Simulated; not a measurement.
Molecular dynamics on a 1×1×1 supercell (3 atoms) of SnTe2 (3R-MoS2 type), relaxed with r2SCAN+rVV10. Forces come from PBE in a plane-wave code: a Nosé-Hoover thermostat at fixed volume, 200 K, steps of 1.5 fs. Computed, non-magnetic; the trajectory is short and the cell small, so nothing here is a converged average. The structure comes from a prototype and may be hypothetical.

```yaml
crystal:
  lattice:
    - [2.0775601589, 1.199479917, 6.199235473]
    - [-2.0775601589, 1.199479917, 6.199235473]
    - [0.0, -2.398959834, 6.199235473]
  atoms:
    - { symbol: Sn, position: [-0.0010738717, -0.0010738717, -0.0010738717] }
    - { symbol: Te, position: [0.4360168982, 0.4360168982, 0.4360168982] }
    - { symbol: Te, position: [0.2317236401, 0.2317236401, 0.2317236401] }
kpoints:
  mp_grid: { grid: [4, 4, 4] }
hamiltonian:
  xc: pbe
scf:
  occupations: { method: fermi_dirac, width: 0.02 }
md:
  ensemble: nvt_nose_hoover
  temperature: 200
  timestep: 1.5
  n_steps: 40
  initial_velocities: maxwell_boltzmann
  seed: 6893
```

Command: `dft run input.yaml --threads 4 --pin off --max-ram 3686MiB --backend cpu --events-out ev --progress --plain --runs-dir out`. Wall time 73 s on 4 threads of Arm Neoverse N1, with other jobs on the host, load about 0.9 per core; peak host memory 0.51 GiB.

| step | t (fs) | T (K) | free energy F from step 0 (meV/atom) | kinetic energy (meV/atom) | largest force (eV/Å) |
| --- | --- | --- | --- | --- | --- |
| 0 | 0 | 200 | 0.0 | 17.2 | 0.24 |
| 1 | 1.5 | 200 | 0.0 | 17.2 | 0.24 |
| 2 | 3 | 199 | 0.1 | 17.2 | 0.24 |
| 3 | 4.5 | 199 | 0.1 | 17.1 | 0.24 |
| 4 | 6 | 198 | 0.2 | 17.0 | 0.24 |
| 5 | 7.5 | 197 | 0.3 | 17.0 | 0.24 |
| 6 | 9 | 196 | 0.4 | 16.9 | 0.24 |
| 7 | 10.5 | 194 | 0.5 | 16.8 | 0.24 |
| 8 | 12 | 193 | 0.6 | 16.6 | 0.24 |
| 9 | 13.5 | 191 | 0.7 | 16.5 | 0.24 |
| 10 | 15 | 190 | 0.9 | 16.3 | 0.24 |
| 11 | 16.5 | 188 | 1.1 | 16.2 | 0.23 |
| 12 | 18 | 185 | 1.3 | 16.0 | 0.23 |
| 13 | 19.5 | 183 | 1.5 | 15.8 | 0.24 |
| 14 | 21 | 181 | 1.7 | 15.6 | 0.25 |
| 15 | 22.5 | 178 | 1.9 | 15.3 | 0.26 |
| 16 | 24 | 175 | 2.2 | 15.1 | 0.26 |
| 17 | 25.5 | 172 | 2.4 | 14.8 | 0.27 |
| 18 | 27 | 169 | 2.7 | 14.6 | 0.28 |
| 19 | 28.5 | 166 | 3.0 | 14.3 | 0.29 |
| 20 | 30 | 163 | 3.2 | 14.0 | 0.30 |
| 21 | 31.5 | 160 | 3.5 | 13.8 | 0.30 |
| 22 | 33 | 156 | 3.8 | 13.5 | 0.31 |
| 23 | 34.5 | 153 | 4.1 | 13.2 | 0.32 |
| 24 | 36 | 149 | 4.4 | 12.9 | 0.32 |
| 25 | 37.5 | 146 | 4.8 | 12.6 | 0.33 |
| 26 | 39 | 143 | 5.1 | 12.3 | 0.33 |
| 27 | 40.5 | 139 | 5.4 | 12.0 | 0.34 |
| 28 | 42 | 136 | 5.7 | 11.7 | 0.34 |
| 29 | 43.5 | 132 | 6.0 | 11.4 | 0.35 |
| 30 | 45 | 129 | 6.3 | 11.1 | 0.36 |
| 31 | 46.5 | 126 | 6.6 | 10.8 | 0.37 |
| 32 | 48 | 123 | 6.9 | 10.6 | 0.39 |
| 33 | 49.5 | 120 | 7.2 | 10.3 | 0.40 |
| 34 | 51 | 117 | 7.5 | 10.0 | 0.40 |
| 35 | 52.5 | 114 | 7.8 | 9.8 | 0.41 |
| 36 | 54 | 111 | 8.0 | 9.6 | 0.42 |
| 37 | 55.5 | 108 | 8.3 | 9.3 | 0.43 |
| 38 | 57 | 106 | 8.5 | 9.1 | 0.44 |
| 39 | 58.5 | 103 | 8.8 | 8.9 | 0.45 |
| 40 | 60 | 101 | 9.0 | 8.7 | 0.45 |

The temperature goes from 200 K to 101 K in 60 fs. The thermostat hasn't had time to restore it. The atoms start on their lattice sites with kinetic energy alone, so much of it first passes into potential energy. By the last step the atoms have moved 0.09 Å in the root mean square, the drift of the whole cell taken out, 0.10 Å at most.

Positions (Å) and forces (eV/Å) at step 40:
```
Sn  -0.100   0.022  -0.001     0.404  -0.052  -0.196
Te   0.095   0.014   8.116    -0.250  -0.011   0.280
Te  -0.002  -0.034   4.285    -0.154   0.063  -0.084
```

Overlapping bands make a metal at that level, for which these meshes are coarse; small forces, stresses and energy differences are uncertain. A small overlap in a semilocal functional can be an artefact that a hybrid or GW lifts.
